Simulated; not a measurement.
# BaIrO3 from BaO and IrO2: reaction energy from a Python script

The task is a reaction energy, for BaIrO3 from BaO and IrO2.

A COD entry behind a cell of this session may itself be a prediction, so a difference from it is no test against experiment.

All numbers are computed with the Python package of the program. Level of theory: DFT LDA, plane waves, PAW.

### 1 Starting point

BaIrO3 Pm-3m: It takes space group Pm-3m (No. 221, cubic). The conventional cell has a = 4.101 Å, b = 4.101 Å, c = 4.101 Å, α = 90.00°, β = 90.00°, γ = 90.00°. Ba (site symmetry m-3m) is surrounded by 12 O at 2.90 Å. Ir (site symmetry m-3m) is surrounded by 6 O at 2.05 Å. O (site symmetry 4/mmm) is surrounded by 2 Ir at 2.05 Å and 4 Ba at 2.90 Å.

BaO Fm-3m: It takes space group Fm-3m (No. 225, cubic). The conventional cell has a = 5.500 Å, b = 5.500 Å, c = 5.500 Å, α = 90.00°, β = 90.00°, γ = 90.00°. Ba (site symmetry m-3m) is surrounded by 6 O at 2.75 Å. O (site symmetry m-3m) is surrounded by 6 Ba at 2.75 Å.

IrO2 P4_2/mnm: Symmetry: P4_2/mnm, No. 136, tetragonal system. Conventional cell: a = 4.505 Å, b = 4.505 Å, c = 3.159 Å, α = 90.00°, β = 90.00°, γ = 90.00°. Ir (site symmetry mmm) has 6 O at 1.96 to 2.00 Å as nearest neighbours. O (site symmetry m2m) has 3 Ir at 1.96 to 2.00 Å as nearest neighbours.

No structure file is read: the coordinates are typed or built in the script.

### 2 The code

Contents of run_reaction.py:

```python
"""Reaction energy of BaIrO3 from BaO and IrO2, after relaxing atoms and volume at fixed cell shape."""

from collections import Counter
import warnings

import dft as az
from ase import Atoms
import numpy as np

POLARISED = {"BaIrO3 Pm-3m", "IrO2 P4_2/mnm"}


def ground_state(name, crystal):
    calc = (
        crystal.calculation()
        .functional("lda")
        .basis(31 * az.Ry)
        .kpoints(spacing=0.3)  # sampling of the Brillouin zone
        .occupations("cold", width=0.02)  # fractional filling near the Fermi level
        .stress()
    )
    if name in POLARISED:
        calc = calc.spin("collinear")
    calc = calc.relax(force_tolerance=0.02, max_steps=40, fix_cell=["shape"])
    return calc.run(threads=1)


def counts(outcome):
    return Counter(site.symbol for site in outcome.lattice.sites)


def volume_per_atom(outcome):
    return abs(np.linalg.det(outcome.lattice.cell_ang)) / len(outcome.lattice.sites)


def main() -> None:
    warnings.simplefilter("ignore", az.DeckWarning)

    phases = {}
    bairo3_pm_3m = (
        az.Lattice.of([4.1009, 0.0, 0.0], [0.0, 4.1009, 0.0], [0.0, 0.0, 4.1009])
        .atom("Ba", [0.5, 0.5, 0.5])
        .atom("Ir", [0.0, 0.0, 0.0])
        .atom("O", [0.5, 0.0, 0.0])
        .atom("O", [0.0, 0.5, 0.0])
        .atom("O", [0.0, 0.0, 0.5])
        .moments(Ir=0.5)
    )
    phases["BaIrO3 Pm-3m"] = bairo3_pm_3m
    bao_fm_3m = (
        az.Lattice.from_parameters(3.889087, 3.889087, 3.889087, alpha=60.0, beta=60.0, gamma=60.0)
        .atom("Ba", [0.0, 0.0, 0.0])
        .atom("O", [0.5, 0.5, 0.5])
    )
    phases["BaO Fm-3m"] = bao_fm_3m
    atoms = Atoms(
        ["Ir", "Ir", "O", "O", "O", "O"],
        scaled_positions=[
            [0.0, 0.0, 0.0],
            [0.5, 0.5, 0.5],
            [0.3077, 0.3077, 0.0],
            [0.1923, 0.8077, 0.5],
            [0.6923, 0.6923, 0.0],
            [0.8077, 0.1923, 0.5],
        ],
        cell=[
            [4.5051, 0.0, 0.0],
            [0.0, 4.5051, 0.0],
            [0.0, 0.0, 3.1586],
        ],
        pbc=True,
    )
    atoms.set_initial_magnetic_moments([0.5, 0.5, 0.0, 0.0, 0.0, 0.0])
    iro2_p4_2_mnm = az.Crystal.from_ase(atoms)
    phases["IrO2 P4_2/mnm"] = iro2_p4_2_mnm

    done = {}
    for name, crystal in phases.items():
        done[name] = ground_state(name, crystal)
        print(f"{name}: {done[name].report['energy_sigma0_ev']:.4f} eV, {len(done[name].lattice.sites)} atoms")

    # cells of each reactant that make one cell of the product
    elements = sorted(counts(done["BaIrO3 Pm-3m"]))
    matrix = np.array([[counts(done[name])[e] for name in ("BaO Fm-3m", "IrO2 P4_2/mnm")] for e in elements], float)
    x = np.linalg.lstsq(matrix, [counts(done["BaIrO3 Pm-3m"])[e] for e in elements], rcond=None)[0]
    energy = done["BaIrO3 Pm-3m"].report["energy_sigma0_ev"] - sum(k * done[name].report["energy_sigma0_ev"] for k, name in zip(x, ("BaO Fm-3m", "IrO2 P4_2/mnm")))
    n = len(done["BaIrO3 Pm-3m"].lattice.sites)
    before = sum(k * len(done[name].lattice.sites) * volume_per_atom(done[name]) for k, name in zip(x, ("BaO Fm-3m", "IrO2 P4_2/mnm"))) / n
    print(f"{x[0]:.3f} cells of BaO Fm-3m + {x[1]:.3f} cells of IrO2 P4_2/mnm -> 1 cell of BaIrO3 Pm-3m")
    print(f"reaction energy {1000 * energy / n:+.1f} meV/atom ({96.4853 * energy / n:+.2f} kJ per mole of atoms)")
    print(f"volume per atom {before:.3f} -> {volume_per_atom(done['BaIrO3 Pm-3m']):.3f} A^3")


if __name__ == "__main__":
    main()
```

### 3 Running it

The run is started by

```
$ python run_reaction.py
```

Output:

```text
BaIrO3 Pm-3m: -19109.4197 eV, 5 atoms
BaO Fm-3m: -6337.6021 eV, 2 atoms
IrO2 P4_2/mnm: -25543.1735 eV, 6 atoms
1.000 cells of BaO Fm-3m + 0.500 cells of IrO2 P4_2/mnm -> 1 cell of BaIrO3 Pm-3m
reaction energy -46.1 meV/atom (-4.45 kJ per mole of atoms)
volume per atom 14.199 -> 12.466 A^3
```

It took 83 s on 1 thread of Arm Neoverse V1, shared host; peak memory 0.48 GiB.

Lines on the test bed's own set-up are left out of the output.

### 4 What each run gave

One row for each of the 3 runs:

```csv
run,system,space group at the end,spin polarised,energy (eV/atom),final volume (Å³/atom),pressure (GPa),moment (μB/cell),SCF cycles in all,CPU time (s)
1,BaIrO3 (5 atoms),Pm-3m,yes,-3821.8839,12.47,-0.01,0.20,56,36
2,BaO (2 atoms),Fm-3m,not set,-3168.8011,20.06,-0.01,0.00,35,5.1
3,IrO2 (6 atoms),P4_2/mnm,yes,-4257.1956,10.29,0.00,0.35,50,41
```

Energies are extrapolated to zero smearing width, as in the script. Totals carry meaning only in balanced differences at one level of theory.

### 5 Path of the relaxation of run 1

Relaxation path:

| step | E - E(step 1) (eV/cell) | largest force component (eV/Å) | pressure (GPa) | volume (Å³) |
| --- | --- | --- | --- | --- |
| 1 | 0.0000 | 0.0000 | -16.28 | 68.97 |
| 2 | -0.3645 | 0.0000 | 6.62 | 60.67 |
| 3 | -0.3888 | 0.0000 | -1.28 | 62.86 |
| 4 | -0.3922 | 0.0000 | -0.01 | 62.48 |
| 5 | -0.3746 | 0.0000 | -0.50 | 62.48 |
| 6 | -0.3754 | 0.0000 | 0.00 | 62.33 |
| 7 | -0.3745 | 0.0000 | -0.01 | 62.33 |

Step 1 is the start. Steps 5, 7 each repeat the geometry before them on a plane-wave basis chosen anew, so the energy can jump there without any move.

|  | before | after | change |
| --- | --- | --- | --- |
| a (Å) | 4.101 | 3.965 | -3.3 % |
| b (Å) | 4.101 | 3.965 | -3.3 % |
| c (Å) | 4.101 | 3.965 | -3.3 % |
| volume (Å³/atom) | 13.79 | 12.47 | -9.6 % |
| shortest distance (Å) | 2.050 | 1.982 | -3.3 % |
| space group (0.01 Å) | Pm-3m | Pm-3m | same |

Forces and stress were held to the start's 48 operations: a distortion of lower symmetry was not tested.

### 6 Path of the relaxation of run 3

The steps of the relaxation:

```csv
step,energy from step 1 (eV/cell),largest force component (eV/Å),pressure (GPa),volume (Å³)
1,0.0000,0.1378,-11.31,64.11
2,-0.0992,0.0331,0.18,61.78
3,-0.0992,0.0090,0.00,61.82
4,-0.0874,0.0092,-0.32,61.82
5,-0.0878,0.0006,0.01,61.76
6,-0.0876,0.0006,0.00,61.76
```

Step 1 is the start. Steps 4, 6 each repeat the geometry before them on a plane-wave basis chosen anew, so the energy can jump there without any move.

|  | before | after | change |
| --- | --- | --- | --- |
| a (Å) | 4.505 | 4.449 | -1.2 % |
| b (Å) | 4.505 | 4.449 | -1.2 % |
| c (Å) | 3.159 | 3.120 | -1.2 % |
| volume (Å³/atom) | 10.68 | 10.29 | -3.7 % |
| shortest distance (Å) | 1.960 | 1.940 | -1.0 % |
| space group (0.01 Å) | P4_2/mnm | P4_2/mnm | same |

Forces and stress were held to the start's 16 operations: a distortion of lower symmetry was not tested.

### 7 What came out

| quantity | value |
| --- | --- |
| reaction energy | -46.1 meV/atom |
| runs compared | 3 |
| energy against the phases it is made from | -46 meV/atom |

What this shows: The reaction energy is -46.1 meV an atom, so the product lies below the reactants. The volume per atom goes from 14.199 to 12.466 Å³ (-12.2 %). In run 1, the volume shrank by 9.6 % over 4 moves, and the space group stayed Pm-3m. In run 3, the volume shrank by 3.7 % over 3 moves, and the space group stayed P4_2/mnm. Reading the output:
- The magnetic order follows from the starting moments and needn't be the lowest.
- For the metals among these cells the mesh is coarse, so their volumes and pressures are rough.
- Atoms and volume are relaxed with the cell's shape held, which in cells of lower than cubic symmetry can hide stresses and shift volumes.
- Spin-orbit coupling, which matters for elements this heavy, is left out.
- The reactants and the product are the structures named, not necessarily the lowest of each compound, so sign and change of volume hang on that choice. Magnetic phases start from parallel moments and may not end in their lowest magnetic state. A semilocal functional's error on such energies is often 0.05 to 0.1 eV an atom, and 0.1 to 0.3 eV against gases such as O2 or F2.
